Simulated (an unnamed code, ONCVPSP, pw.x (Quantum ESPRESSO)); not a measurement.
# Equation-of-state test of one ONCV potential (gallium)

Ga (Z = 31), optimised norm-conserving Vanderbilt (ONCV), made with ONCVPSP 4.0.1.1 (patched build) (PBEsol, scalar-relativistic). Core [Ar] 3d10, reference 4s2 4p1. Waves: 4s: rc 2.05 bohr, ncon 3, nbas 7, qcut 2.6 1/bohr, 2 projectors, debl 3.5 Ha; 4p: rc 2.20 bohr, ncon 5, nbas 8, qcut 4.1 1/bohr, 2 projectors, debl 2.2 Ha. Local part: polynomial inside 2.00 bohr (lpopt 5, dvloc0 0 Ha). Core correction: polynomial model core, fcfact 0.3.

Atomic tests: cutoffs needed: 18 Ha and 41 Ha (the cutoffs (Ha) at which the residual kinetic energy of the hardest occupied pseudo-wave falls to 1 and 0.1 mHa per electron); ghost test: no bound ghost flagged; GHOST(+) flagged for s at 134.4 eV; largest excitation error: -221 meV (all-electron minus pseudo) for 4s1 4p0, out of 4 test configurations.

Crystal test: bcc Ga in pw.x 7.5, no spin, 14³ k-points, Fermi–Dirac smearing 0.01 Ry, cutoffs 95/380 Ry. The reference is all-electron LAPW (unnamed code) with the same functional, mesh and smearing; V0 and B0 come from Birch–Murnaghan fits to the pressures at five volumes. Errors are pseudo minus all-electron; Δ is the rms difference of the E(V) curves that follow from these fits, minima aligned, over ±6 % about the mean V0. Mesh and smearing are coarse, so the numbers serve the comparison and aren't converged zero-temperature values; the lattice is a test structure that the element need not adopt.

| V (Å³/atom) | P all-electron (GPa) | P pseudo (GPa) |
| --- | --- | --- |
| 17.214 | 2.71 | -14.47 |
| 17.667 | 0.93 | -14.76 |
| 18.120 | -0.58 | -14.96 |
| 18.573 | -1.88 | -15.07 |
| 19.026 | -2.99 | -15.12 |

All-electron: a0 = 3.298 Å (V0 = 17.94 Å³/atom), B0 = 59.1 GPa.

Pseudopotential: mean pressure error (GPa): -14.51. The pressure does not cross zero within the volumes sampled, so no fit is given. This is a poor potential for the solid.

**Question.** At the middle volume, how do free energy and pressure move when the wave cutoff is lowered (ecutrho kept at four times it)?

**Answer.**

```
cutoff (Ry)  shift of F (meV/atom)  shift of P (GPa)
         43                  +36.0             +0.01
         57                  +20.3             -0.67
         76                   +2.7             +0.07
```

The run at the middle volume (104 k-points, 6 iterations) took about 18 s on one core of a shared host (Neoverse-V1, 32 threads, 247 GiB, load 16).
